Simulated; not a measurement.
Structure search for ErBe

These are results of DFT PBE, scalar-relativistic, plane waves, PAW, and for the lanthanide a 4f-in-core norm-conserving potential, in the program, not measurements. Settings: cutoff 770 eV, Γ-centred meshes spaced at most about 0.3 Å⁻¹, and about 0.25 Å⁻¹ or finer for metals (2π included), Gaussian smearing. No spin polarisation.

Energies over the elements count from the elements' standard structures at the same level, with no fitted energy shifts.

All energies are static (0 K, no zero-point motion). The comparison covers the computed candidates alone.

Invented guesses were relaxed alike, and ends that match in structure were merged. ΔE counts from the first row. Coordination counts all near atoms (those within 1.25 times the shortest distance at each site; a plus sign parts nearer from farther groups). The ends were matched against large subsets of the Crystallography Open Database and the Materials Project, so a missing match doesn't prove that a structure is unreported.

| # | reached from | type and space group | atoms | Å³/atom | coordination | ΔE (meV/atom) | gap on mesh (eV) | in databases |
| --- | --- | --- | --- | --- | --- | --- | --- | --- |
| 1 | random cell | caesium chloride, Pm-3m (No. 221) | 2 | 19.1 | Er 8+6, Be 8+6 | 0 | 0.00 | no match |
| 2 | random cell | P4/nmm (No. 129) | 4 | 18.8 | Er 9+4, Be 4 | 185 | 0.00 | no match |
| 3 | FeTe type (P6_3/mmc) | P6_3/mmc (No. 194) | 4 | 21.4 | Er 6, Be 6 | 308 | 0.00 | no match |

The lowest: Space group Pm-3m (No. 221), cubic, a = 3.369 Å. Around Er lie 8 Be at 2.92 Å and 6 Er at 3.37 Å; Be is surrounded by 8 Er at 2.92 Å and 6 Be at 3.37 Å. Its energy over the elements is +0.09 eV/atom. A positive value: parting into the elements would lower its energy. An observed structure of this formula, if there is one, may be missing.

```yaml
crystal:
  lattice:
    - [3.36887, 0.00000, 0.00000]
    - [0.00000, 3.36887, 0.00000]
    - [0.00000, 0.00000, 3.36887]
  atoms:
    - { symbol: Er, position: [0.50000, 0.50000, 0.50000] }
    - { symbol: Be, position: [0.00000, 0.00000, 0.00000] }
```

The second: Space group P4/nmm (No. 129), tetragonal, a = 3.091 Å, c = 7.854 Å. Er has 5 Be at 2.97–3.01 Å, 4 Er at 3.09 Å and 4 Er at 3.56 Å; around Be lie 4 Be at 2.36 Å, 5 Er at 2.97–3.01 Å and 4 Be at 3.09 Å. Counting all near atoms, the first has Er 8+6, Be 8+6 and the second has Er 9+4, Be 4. Cells relaxed within their symmetry can be saddle points.

```
Er Be
1.0
     3.09122    0.00000    0.00000
     0.00000    3.09122    0.00000
     0.00000    0.00000    7.85377
Er Be
2 2
Direct
  0.50000 0.00000 0.82104
  0.00000 0.50000 0.17896
  0.50000 0.00000 0.44271
  0.00000 0.50000 0.55729
```

Some candidate types were left out of the draw beforehand, so a known form may be missing.

The lanthanide is trivalent by construction, without f bands, f moments or other valences. The reference runs of the other elements, and any phases without the lanthanide, used 420 eV, which shifts energies against them by under 10 meV/atom. The lanthanide's reference is the lowest of its hcp, dhcp and fcc cells.
